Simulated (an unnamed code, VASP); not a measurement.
## Al4Pt in VASP and in the unnamed code

The input INCAR:

```
PREC = Accurate
ENCUT = 600
EDIFF = 1E-6
ISMEAR = 0
SIGMA = 0.1
LREAL = False
LASPH = True
NELM = 60
ALGO = Fast
ISIF = 3
LWAVE = False
LCHARG = False
GGA = PE
IBRION = 2
NSW = 90
EDIFFG = -0.04
```

The input KPOINTS:

```
regular mesh
0
Gamma
  4 4 4
```

POSCAR

```
Al4Pt
1.0
   -2.6549847700      2.6549847700      2.6549847700
    2.6549847700     -2.6549847700      2.6549847700
    2.6549847700      2.6549847700     -2.6549847700
Al Pt
4 1
Direct
    0.5000000000      0.5000000000      0.5000000000
    0.5000000000      0.0000000000      0.0000000000
    0.0000000000      0.0000000000      0.5000000000
    0.0000000000      0.5000000000      0.0000000000
    0.0000000000      0.0000000000      0.0000000000
```

Input for the unnamed code:

```yaml
crystal:
  lattice:
    - [-2.65498477, 2.65498477, 2.65498477]
    - [2.65498477, -2.65498477, 2.65498477]
    - [2.65498477, 2.65498477, -2.65498477]
  atoms:
    - { symbol: Al, position: [0.5, 0.5, 0.5] }
    - { symbol: Al, position: [0.5, 0.0, 0.0] }
    - { symbol: Al, position: [0.0, 0.0, 0.5] }
    - { symbol: Al, position: [0.0, 0.5, 0.0] }
    - { symbol: Pt, position: [0.0, 0.0, 0.0] }
basis:
  ecutwfc: 420
kpoints:
  mp_grid: { grid: [4, 4, 4] }
hamiltonian:
  xc: pbe
scf:
  occupations: { method: gaussian, width: 0.1 }
  lower_state_search: "off"
output:
  forces: true
  stress: true
  eigenvalues: true
relax:
  adjacent_minimum: "off"
  f_tol: 0.04
  max_steps: 70
  cell: { stress_tol: 0.4 }
```

Change from the starting cell: species swapped into the Hg4Pt type (Im-3m, No. 229).

Alike in both runs: task relaxation of cell and atoms; functional PBE; k mesh 4 × 4 × 4; occupations gaussian, width 0.1 eV; no spin polarisation.

```csv
,VASP,unnamed code
version,VASP 6.6.1,unnamed code
potentials or method,"VASP PAW PBE potentials, release 64 (Al, Pt)","scalar-relativistic, plane waves, PAW"
plane-wave cutoff (eV),600,420
valence electrons in the cell,22,30
```

|  | VASP | unnamed code | unnamed code less VASP |
| --- | --- | --- | --- |
| gap on the k mesh at the Fermi level, each at its own relaxed structure (eV) | none | none | - |
| relaxed volume (Å³/atom) | 19.65 | 19.60 | -0.045 |
| relaxed cell length with the largest relative difference (Å) | 5.034 | 5.031 | -0.0038 |
| energy change over the relaxation (meV/atom) | -524 | -526 | -2.3 |

A gap of «none» marks a metal or a gap that the smearing closes. The two sets of potentials don't hold the same shells in valence.

Caveats: the k mesh is coarse (spacing up to 0.42 Å⁻¹), so the values aren't converged; the volume moved by over 15 % (VASP). The runs have no spin-orbit coupling, so splittings on Pt are missing.

Run times:

- unnamed code: 9.4 s of wall time on 1 thread of an Arm Neoverse V1, started by `dft run input.yaml --threads 1 --pin off --max-ram 2560MiB --backend cpu --events-out ev --progress --plain --runs-dir out`.

Each time is that of a single run on a host shared with other jobs, which can slow it. The unnamed code's time covers its whole relaxation, of 8 steps. The unnamed code was a development build. These times show the scale of the cost.
